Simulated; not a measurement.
This run works on a generated trial structure, not on a known crystal.

Input and command of a plane-wave DFT calculation:

```yaml
crystal:
  lattice:
    - [3.97306685, 0.0, 0.0]
    - [0.0, 3.97306685, 0.0]
    - [0.0, 0.0, 6.23545655]
  atoms:
    - { symbol: "Y", position: [0.0, 0.5, 0.271954] }
    - { symbol: "Y", position: [0.5, 0.0, 0.728046] }
    - { symbol: Si, position: [0.5, 0.5, 0.5] }
    - { symbol: Se, position: [0.0, 0.0, 0.0] }
basis:
  ecutwfc: 420
kpoints:
  mp_grid: { grid: [4, 4, 4] }
hamiltonian:
  xc: pbe
scf:
  occupations: { method: gaussian, width: 0.1 }
  lower_state_search: "off"
output:
  forces: true
  stress: true
  eigenvalues: true
relax:
  adjacent_minimum: "off"
  f_tol: 0.04
  max_steps: 70
  cell: { stress_tol: 0.4 }
```

```bash
dft run input.yaml --threads 1 --pin off --max-ram 2560MiB --backend cpu --events-out ev --progress --plain --runs-dir out
```

Processor: Intel(R) Xeon(R) Platinum 8375C CPU @ 2.90GHz (Ice Lake), 1 thread, on a host shared with other jobs.

Question: Estimate time, memory and problem size.

Answer: About 2 min, peak memory 0.4 GiB. It solves 26 bands at 18 k points (after reduction by symmetry) with about 2029 plane waves (on the last cell), in 149 SCF iterations over 20 ionic steps.
